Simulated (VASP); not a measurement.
# Ga (I4_1/amd) in VASP: notebook

Aim: see how the results for Ga move with the level of theory and the settings. Levels: LDA, r2SCAN. Tasks: relaxation of cell and atoms.

Program: VASP 6.6.1. These are calculated values, not measurements. Logs are shortened: lines on timing, memory, paths and dates and some standing lists are left out, and cuts for length are marked.

## 1. The crystal as given

It takes space group I4_1/amd (No. 141, tetragonal). Conventional cell: a = 5.093 Å, b = 5.093 Å, c = 2.780 Å, α = 90.00°, β = 90.00°, γ = 90.00°. Around Ga (site symmetry -4m2) lie 6 Ga at 2.64 to 2.78 Å.

The cell was built by a generator and needn't be a form met in nature.

## 2. Relaxation of cell and atoms, LDA

Input file INCAR:

```
PREC = Accurate
ENCUT = 600
EDIFF = 1E-6
ISMEAR = 0
SIGMA = 0.03
LREAL = F
LASPH = T
NELM = 80
ALGO = Normal
ISIF = 3
LWAVE = F
LCHARG = F
GGA = CA
IBRION = 2
NSW = 90
EDIFFG = -0.01
```

Input file KPOINTS:

```
Automatic mesh
0
Gamma
  14 14 14
```

Input file POSCAR:

```
Ga
1.0
   -2.5464365500      2.5464365500      1.3900703200
    2.5464365500     -2.5464365500      1.3900703200
    2.5464365500      2.5464365500     -1.3900703200
Ga
2
Direct
    0.0000000000      0.0000000000      0.0000000000
    0.7500000000      0.2500000000      0.5000000000
```

Potentials or basis: VASP PAW LDA potentials, release 64 (Ga_d).

Run with:

```
> cat potpaw_LDA.64/Ga_d/POTCAR > POTCAR
> mpirun -np 1 vasp_std > vasp.out
```

OUTCAR:

```text
PREC = Accurate
   ENCUT = 600
   EDIFF = 1E-6
   ISMEAR = 0
   LREAL = F
   LASPH = T
   NELM = 80
   ISIF = 3
   GGA = CA
   IBRION = 2
   NSW = 90
   EDIFFG = -0.01

 ion  position               nearest neighbor table
   1  0.000  0.000  0.000-   2 2.64   2 2.64   2 2.64   2 2.64
   2  0.750  0.250  0.500-   1 2.64   1 2.64   1 2.64   1 2.64

  LATTYP: Found a body centered tetragonal cell.
 ALAT       =     5.0928731000
 C/A-ratio  =     0.5458884573

  Lattice vectors:

 A1 = (  -2.5464365500,   2.5464365500,   1.3900703200)
 A2 = (   2.5464365500,  -2.5464365500,   1.3900703200)
 A3 = (   2.5464365500,   2.5464365500,  -1.3900703200)

Analysis of symmetry for initial positions (statically):
=====================================================================
 Subroutine PRICEL returns:
 Original cell was already a primitive cell.

 Routine SETGRP: Setting up the symmetry group for a
 body centered tetragonal supercell.

 Subroutine GETGRP returns: Found 16 space group operations
 (whereof  8 operations were pure point group operations)
 out of a pool of 16 trial point group operations.

The static configuration has the point symmetry D_2d.
 The point group associated with its full space group is D_4h.

Analysis of symmetry for dynamics (positions and initial velocities):
=====================================================================
 Subroutine PRICEL returns:
 Original cell was already a primitive cell.

 Routine SETGRP: Setting up the symmetry group for a
 body centered tetragonal supercell.

 Subroutine GETGRP returns: Found 16 space group operations
 (whereof  8 operations were pure point group operations)
 out of a pool of 16 trial point group operations.

The dynamic configuration has the point symmetry D_2d.
 The point group associated with its full space group is D_4h.

 Subroutine INISYM returns: Found 16 space group operations
 (whereof  8 operations are pure point group operations),
 and found     1 'primitive' translations

----------------------------------------------------------------------------------------

                                     Primitive cell

  volume of cell :      36.0547

  direct lattice vectors                    reciprocal lattice vectors
    -2.546436550  2.546436550  1.390070320     0.000000000  0.196352821  0.359694033
     2.546436550 -2.546436550  1.390070320     0.196352821  0.000000000  0.359694033
     2.546436550  2.546436550 -1.390070320     0.196352821  0.196352821  0.000000000

  length of vectors
     3.860177936  3.860177936  3.860177936     0.409797789  0.409797789  0.277684822

  position of ions in fractional coordinates (direct lattice)
     0.000000000  0.000000000  0.000000000
     0.750000000  0.250000000  0.500000000

  ion indices of the primitive-cell ions
   primitive index   ion index
                 1           1
                 2           2

----------------------------------------------------------------------------------------

 KPOINTS: Automatic mesh

Automatic generation of k-mesh.
 Grid dimensions read from file:
 generate k-points for:   14   14   14

 Generating k-lattice:

  Cartesian coordinates                     Fractional coordinates (reciprocal lattice)
     0.000000000  0.014025201  0.025692431     0.071428571  0.000000000  0.000000000
     0.014025201  0.000000000  0.025692431     0.000000000  0.071428571  0.000000000
     0.014025201  0.014025201  0.000000000     0.000000000  0.000000000  0.071428571

  Length of vectors
     0.029271271  0.029271271  0.019834630

  Shift w.r.t. Gamma in fractional coordinates (k-lattice)
     0.000000000  0.000000000  0.000000000

 Subroutine IBZKPT returns following result:
 ===========================================

 Found    244 irreducible k-points:

 Following reciprocal coordinates:
            Coordinates               Weight
  0.000000  0.000000  0.000000      1.000000
  0.071429  0.000000 -0.000000      8.000000
  0.142857  0.000000 -0.000000      8.000000
  0.214286  0.000000 -0.000000      8.000000
  0.285714  0.000000 -0.000000      8.000000
  0.357143  0.000000 -0.000000      8.000000
[... 16 lines left out ...]
  0.214286  0.142857 -0.000000     16.000000
  0.285714  0.142857 -0.000000     16.000000
 [... further k-points ...]
   k-points           NKPTS =    244   k-points in BZ     NKDIM =    244   number of bands    NBANDS=     17
   number of dos      NEDOS =    301   number of ions     NIONS =      2
   total plane-waves  NPLWV =  32768
   dimension x,y,z NGX =    32 NGY =   32 NGZ =   32
   dimension x,y,z NGXF=    64 NGYF=   64 NGZF=   64
   ions per type =               2
   NGX,Y,Z   is equivalent  to a cutoff of  13.78, 13.78, 13.78 a.u.
   NGXF,Y,Z  is equivalent  to a cutoff of  27.56, 27.56, 27.56 a.u.
 SYSTEM =  unknown system
   PREC   = accura    normal or accurate (medium, high low for compatibility)
   ISTART =      0    job   : 0-new  1-cont  2-samecut
   ICHARG =      2    charge: 1-file 2-atom 10-const
   ISPIN  =      1    spin polarized calculation?
   LNONCOLLINEAR =      F non collinear calculations
   LSORBIT =      F    spin-orbit coupling
   LASPH  =      T    aspherical Exc in radial PAW
   ENCUT  =  600.0 eV  44.10 Ry    6.64 a.u.   7.71  7.71  7.71*2*pi/ulx,y,z
   NELM   =     80;   NELMIN=  2; NELMDL= -5     # of ELM steps
   EDIFF  = 0.1E-05   stopping-criterion for ELM
   LREAL  =      F    real-space projection
   EDIFFG = -.1E-01   stopping-criterion for IOM
   NSW    =     90    number of steps for IOM
   IBRION =      2    ionic relax: 0-MD 1-quasi-New 2-CG
   NFREE  =      1    steps in history (QN), initial steepest desc. (CG)
   ISIF   =      3    stress and relaxation
   ISYM   =      2    0-nonsym 1-usesym 2-fastsym
   POTIM  = 0.5000    time-step for ionic-motion
   TEBEG  =    0.0;   TEEND  =   0.0 temperature during run
   PSTRESS=    0.0 pullay stress
   NELECT =      26.0000    total number of electrons
   NUPDOWN=      -1.0000    fix difference up-down
   EMIN   =  10.00;   EMAX   =-10.00  energy-range for DOS
   EFERMI =   0.00;   METHOD = LEGACY
   ISMEAR =     0;   SIGMA  =   0.03  broadening in eV -4-tet -1-fermi 0-gaus
   EFERMI_NEDOS =   21; number of points for ismear=-14 and -15
   IALGO  =     38    algorithm
   IMIX   =      4    mixing-type and parameters
     AMIX     =   0.40;   BMIX     =  1.00
     AMIX_MAG =   1.60;   BMIX_MAG =  1.00
  volume/ion in A,a.u.               =      18.03       121.65
  Fermi-wavevector in a.u.,A,eV,Ry     =   1.468064  2.774240 29.323456  2.155213
  Thomas-Fermi vector in A             =   2.583607
   LORBIT       =      0    0 simple, 1 ext, 2 COOP (PROOUT), +10 PAW based schemes
   GGA     = CA    functional components
   LHFCALC =     F    Hartree Fock is set to
   AEXX    =    0.0000 exact exchange contribution
   IVDW    =     0    specifies the selected vdW correction
   LEPSILON=     F    determine dielectric tensor
   LRPA    =     F    only Hartree local field effects (RPA)
 conjugate gradient relaxation of ions
 non-spin polarized calculation
 Gauss-broadening in eV      SIGMA  =   0.03
  energy-cutoff  :      600.00
  volume of cell :       36.05
 maximum number of plane-waves:      1226
   NGX = 15   NGY = 15   NGZ = 15

--------------------------------------- Ionic step        1  -------------------------------------------

 number of electron      26.0000012 magnetization

 Free energy of the ion-electron system (eV)
  ---------------------------------------------------
  ext. energy  EPLUGINS =         0.00000000
  ---------------------------------------------------
  free energy    TOTEN  =        -7.06273905 eV

  energy without entropy =       -7.06236227  energy(sigma->0) =       -7.06255066

------------------------ aborting loop because EDIFF is reached ----------------------------------------

  FORCE on cell =-STRESS in cart. coord.  units (eV):
  Direction    XX          YY          ZZ          XY          YZ          ZX
  --------------------------------------------------------------------------------------
  -------------------------------------------------------------------------------------
  Total       -0.0477557     -0.0477557     -0.5122353      0.0000000      0.0000000      0.0000000
  in kB       -2.1221385     -2.1221385    -22.7623773      0.0000000      0.0000000      0.0000000
  external PRESSURE =      -9.0022181 kB  Pullay stress =       0.0000000 kB
[... 89 lines left out ...]
  FREE ENERGIE OF THE ION-ELECTRON SYSTEM (eV)
  ---------------------------------------------------
  free  energy   TOTEN  =        -7.0670346904 eV

  energy  without entropy=       -7.0664677373  energy(sigma->0) =       -7.06675121

[... ionic steps 4 to 14 ...]

--------------------------------------- Ionic step       15  -------------------------------------------

 number of electron      26.0000004 magnetization

------------------------ aborting loop because EDIFF is reached ----------------------------------------

  FORCE on cell =-STRESS in cart. coord.  units (eV):
  Direction    XX          YY          ZZ          XY          YZ          ZX
  --------------------------------------------------------------------------------------
  -------------------------------------------------------------------------------------
  Total        0.0408238      0.0408238     -0.0315358      0.0000000      0.0000000     -0.0000000
  in kB        1.8447769      1.8447769     -1.4250636      0.0000000      0.0000000     -0.0000000
  external PRESSURE =       0.7548300 kB  Pullay stress =       0.0000000 kB
[... 57 lines left out ...]
  energy  without entropy=       -7.0727576548  energy(sigma->0) =       -7.07289777

--------------------------------------- Ionic step       17  -------------------------------------------

 number of electron      26.0000003 magnetization

 Free energy of the ion-electron system (eV)
  ---------------------------------------------------
  ext. energy  EPLUGINS =         0.00000000
  ---------------------------------------------------
  free energy    TOTEN  =        -7.07303855 eV

  energy without entropy =       -7.07275775  energy(sigma->0) =       -7.07289815

 E-fermi :   5.7221     XC(G=0): -11.5917

 val. band max:        5.7151213364   @ k =  -0.4286   0.5000   0.1429
 cond. band min:       5.7427026281   @ k =  -0.3571  -0.4286   0.0714
 fundamental gap:      0.0275812918
 Fermi energy:         5.7220767292

 k-point     1 :       0.0000    0.0000    0.0000
  band No.  band energies     occupation
      1      -9.5888      2.00000
      2      -9.5483      2.00000
      3      -9.5292      2.00000
      4      -9.4929      2.00000
      5      -9.1255      2.00000
      6      -9.1255      2.00000
[... 9 lines left out ...]
     16      15.5224      0.00000
     17      15.5224      0.00000
[... 443 lines left out ...]
      1      -9.5252      2.00000
      2      -9.4487      2.00000
      3      -9.3618      2.00000
      4      -9.3418      2.00000
      5      -9.2869      2.00000
      6      -9.2848      2.00000
[... 9 lines left out ...]
     16      10.8943      0.00000
     17      10.9953      0.00000

 [... further k-points ...]
[... 5 lines left out ...]
  --------------------------------------------------------------------------------------
  -------------------------------------------------------------------------------------
  Total        0.0014870      0.0014870     -0.0137199      0.0000000      0.0000000      0.0000000
  in kB        0.0671103      0.0671103     -0.6191913      0.0000000      0.0000000      0.0000000
  external PRESSURE =      -0.1616569 kB  Pullay stress =       0.0000000 kB
[... 17 lines left out ...]
  FREE ENERGIE OF THE ION-ELECTRON SYSTEM (eV)
  ---------------------------------------------------
  free  energy   TOTEN  =        -7.0730385497 eV

  energy  without entropy=       -7.0727577471  energy(sigma->0) =       -7.07289815

 reached required accuracy - stopping structural energy minimisation
```

Run time: 7 min. Hardware: 1 thread of Intel Xeon 6975P-C (Granite Rapids), shared host; peak memory 0.3 GiB.

Results:

| Property | Result |
| --- | --- |
| Free energy | -7.0730 eV |
| Relaxed volume | 17.75 Å³/atom |
| Relaxed cell | a = 3.895 Å, b = 3.895 Å, c = 3.895 Å, α = 96.62°, β = 96.62°, γ = 140.30° |
| Space group after relaxing (to 0.05 Å) | I4_1/amd (No. 141) |
| Energy gained by relaxing | 5.1 meV/atom |
| Ionic steps | 17 |
| Pressure after relaxing | 0.0 GPa |
| Band gap on the k mesh | none (metal or under the smearing width) |

Step by step:
```csv
step,energy change (eV),largest force (eV/Å),pressure (GPa),volume (Å³)
1,0.0000,0.0000,-0.90,36.05
2,-0.0039,0.0000,0.13,35.53
3,-0.0043,0.0000,0.34,35.37
4,-0.0046,0.0000,0.98,35.04
5,-0.0069,0.0000,0.84,35.10
6,-0.0075,0.0000,0.68,35.14
7,-0.0077,0.0000,0.72,35.16
8,-0.0092,0.0000,0.51,35.19
9,-0.0085,0.0000,0.55,35.24
10,-0.0099,0.0000,0.56,35.21
11,-0.0099,0.0000,0.52,35.21
12,-0.0102,0.0000,-0.16,35.53
13,-0.0103,0.0000,0.30,35.43
14,-0.0102,0.0000,-0.12,35.48
15,-0.0103,0.0000,0.08,35.46
16,-0.0103,0.0000,-0.08,35.51
17,-0.0103,0.0000,-0.02,35.50
```

Final structure:
```
Ga
1.0
    -2.59039    2.59039    1.32265
     2.59039   -2.59039    1.32265
     2.59039    2.59039   -1.32265
Ga
2
Direct
  0.00000 0.00000 0.00000
  0.75000 0.25000 0.50000
```

(Continued in part 2 of 2.)
